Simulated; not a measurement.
SbPt: reading a single point

```
Pt Sb
1.0
     2.36827    4.10197    0.00000
    -2.36827    4.10197    0.00000
     0.00000    0.00000    5.07654
Pt Sb
2 2
Direct
  0.00000 0.00000 0.00000
  0.00000 0.00000 0.50000
  0.33330 0.33340 0.25000
  0.66660 0.66670 0.75000
```

Single point with PBE, no spin polarisation. Cutoff 420 eV, PAW datasets, 8×8×7 Γ-centred k mesh, fermi-dirac filling (width 0.0805 eV).

- Contacts: Pt–Pt at 2.54 Å: least valence density 0.57 e/Å³ and ELF 0.32 there. Sb–Pt at 3.01 Å: least valence density 0.27 e/Å³ and ELF 0.37 there. These are pseudo-fields; inside the PAW spheres they differ from the all-electron ones.
- Formation energy: -0.05 eV an atom against the elements' usual phases (free molecules for gases, crystals otherwise, with no correction for O₂ or N₂), too near zero to call. Relaxing would lower it.
- Stress: The pressure is -6.5 GPa (compression positive), so with the atoms held at these fractions the cell would first shrink. The principal stresses -15.2, -15.2, 10.8 GPa differ, so its shape would change too.
- At the Fermi level: It is a metal, with about 2.8 states/eV a cell as the mean within 0.25 eV of the Fermi level, mostly Sb p (45 %) and Pt d (44 %).

Origin: a known structure type with other elements, at an estimated volume, so it need not be a known compound.

Cost: the run behind this (4 atoms in its input) took 31 s of wall time on one thread (processor not recorded). The program was a development build.
